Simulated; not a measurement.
# Equation of state of manganese, diamond

Theory: DFT, LDA (PW92), plane waves (420 eV) with PAW, scalar-relativistic. The PAW files were generated under PBE, with cores re-solved for the functional.

The cell is scaled uniformly from the relaxed one, with fractional coordinates and shape fixed. Energies are extrapolated to zero smearing, pressures are those at the given smearing. Magnetic state: spin not included.

```
V (Å³/atom)  E − E₀ (meV/atom)  P (GPa)
     12.393              135.8    28.72
     12.956               55.8    17.11
     13.519               12.8     7.66
     14.083                0.0    -0.02
     14.646               11.7    -6.28
     15.209               43.5   -11.37
     15.772               91.5   -15.51
```

(1) Fit a third-order Birch-Murnaghan equation.

## Answers

(1) V₀ = 14.08 Å³/atom, B₀ = 174 GPa, B₀′ = 4.1.

Time and hardware: 7 timed runs behind this (inputs of 2 atoms) took 1.1 to 1.5 s of wall time each (median 1.4 s), on 2 threads (processor not recorded). The program was a development build.
